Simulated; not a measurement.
Density of states of a BeZn$_{11}$O$_{12}$ cell (elements on a wurtzite lattice, relaxed), per eV and atom, broadened by Gaussian smearing of width 0.1 eV and averaged over bins of 0.2 eV, from 8 eV under the Fermi level at most up to where the solved bands end.

Computed with DFT PBE, scalar-relativistic, plane waves, PAW.

Plane waves to 420 eV, a k mesh through Γ of 5×3×3 on the computed 24-atom cell and Gaussian smearing (0.02 eV); no spin polarisation.

```
CELL_PARAMETERS angstrom
4.83075 2.78907 -0.00184
-0.00949 5.59112 5.22514
4.83737 -2.80398 5.22536
ATOMIC_POSITIONS crystal
Be 0.16863 0.83540 0.16753
O 0.97339 0.36011 0.02079
O 0.97341 0.68863 0.69227
O 0.00448 0.99757 0.32974
O 0.48031 0.52028 0.85243
O 0.48072 0.85525 0.52550
O 0.48070 0.19333 0.18740
O 0.89255 0.43603 0.43082
O 0.93188 0.78177 0.11395
O 0.89254 0.09868 0.76819
O 0.36830 0.63945 0.26031
O 0.36831 0.92815 0.97160
O 0.39104 0.26992 0.60209
Zn 0.16426 0.16035 0.83714
Zn 0.16425 0.50499 0.49249
Zn 0.66625 0.33234 0.66449
Zn 0.67051 0.67272 0.32596
Zn 0.67053 0.99380 0.00487
Zn 0.08766 0.23950 0.24463
Zn 0.08298 0.58981 0.92197
Zn 0.08766 0.91249 0.57167
Zn 0.57260 0.42878 0.08676
Zn 0.57262 0.75461 0.76093
Zn 0.59804 0.07857 0.41072
```

```tsv
E − E_F (eV)	total	Zn 3d	O 2p	Zn 4s	O 2s
-6.55	0.109	0.054	0.044	0.011	0.000
-6.35	1.514	0.788	0.579	0.127	0.005
-6.15	2.061	1.135	0.760	0.145	0.005
-5.95	2.249	1.481	0.685	0.068	0.002
-5.75	3.190	2.282	0.845	0.047	0.002
-5.55	2.528	1.826	0.645	0.041	0.003
-5.35	1.805	1.366	0.396	0.031	0.003
-5.15	1.427	1.180	0.214	0.023	0.005
-4.95	2.760	2.653	0.083	0.013	0.006
-4.75	3.949	3.838	0.074	0.016	0.015
-4.55	1.436	1.313	0.079	0.021	0.017
-4.35	0.748	0.472	0.207	0.053	0.009
-4.15	0.942	0.522	0.317	0.084	0.011
-3.95	0.802	0.424	0.287	0.065	0.015
-3.75	0.739	0.358	0.298	0.049	0.019
-3.55	0.529	0.233	0.234	0.033	0.015
-3.35	0.557	0.222	0.271	0.033	0.016
-3.15	0.568	0.202	0.307	0.028	0.013
-2.95	0.593	0.188	0.353	0.022	0.010
-2.75	0.695	0.202	0.437	0.021	0.011
-2.55	0.836	0.226	0.546	0.022	0.012
-2.35	0.716	0.182	0.486	0.015	0.009
-2.15	0.864	0.204	0.611	0.013	0.007
-1.95	0.867	0.204	0.617	0.012	0.007
-1.75	1.125	0.250	0.829	0.009	0.005
-1.55	1.216	0.266	0.907	0.007	0.004
-1.35	1.117	0.243	0.838	0.007	0.004
-1.15	0.851	0.186	0.641	0.005	0.003
-0.95	0.566	0.124	0.432	0.001	0.000
-0.75	0.382	0.084	0.293	0.000	0.000
-0.55	0.167	0.037	0.129	0.000	0.000
-0.35	0.007	0.002	0.006	0.000	0.000
-0.15	0.000	0.000	0.000	0.000	0.000
0.05	0.000	0.000	0.000	0.000	0.000
0.25	0.000	0.000	0.000	0.000	0.000
0.45	0.007	0.000	0.000	0.004	0.002
0.65	0.003	0.000	0.000	0.002	0.001
0.85	0.000	0.000	0.000	0.000	0.000
1.05	0.000	0.000	0.000	0.000	0.000
1.25	0.010	0.000	0.002	0.005	0.002
1.45	0.030	0.000	0.007	0.016	0.006
1.65	0.050	0.001	0.012	0.026	0.009
1.85	0.020	0.000	0.005	0.010	0.004
2.05	0.021	0.000	0.005	0.011	0.004
2.25	0.044	0.000	0.011	0.023	0.007
2.45	0.063	0.000	0.016	0.034	0.010
2.65	0.059	0.000	0.015	0.032	0.009
2.85	0.040	0.000	0.010	0.022	0.006
3.05	0.097	0.000	0.025	0.053	0.013
3.25	0.083	0.000	0.021	0.047	0.010
3.45	0.140	0.000	0.034	0.079	0.016
3.65	0.100	0.000	0.024	0.057	0.011
3.85	0.152	0.000	0.033	0.087	0.016
4.05	0.109	0.000	0.023	0.063	0.010
4.25	0.120	0.000	0.024	0.067	0.009
4.45	0.141	0.000	0.028	0.078	0.010
4.65	0.243	0.001	0.046	0.137	0.017
4.85	0.315	0.001	0.056	0.175	0.019
5.05	0.325	0.001	0.051	0.166	0.017
5.25	0.217	0.001	0.029	0.102	0.009
5.45	0.260	0.001	0.036	0.123	0.011
5.65	0.214	0.001	0.030	0.098	0.007
5.85	0.259	0.001	0.033	0.104	0.007
```

The columns after the total are the largest Löwdin projections on the valence shells of the potentials, so they needn't add up, and the weight of a shell that a potential lacks goes to other orbitals. The cell has a gap on the mesh of 1.00 eV.

The gap is read on a mesh, which can miss the band edges, so it can be too wide.

Cost: 2 runs of about 5.9 core-minutes in all (earlier runs that led there not counted), on Arm Neoverse V2 (shared hosts).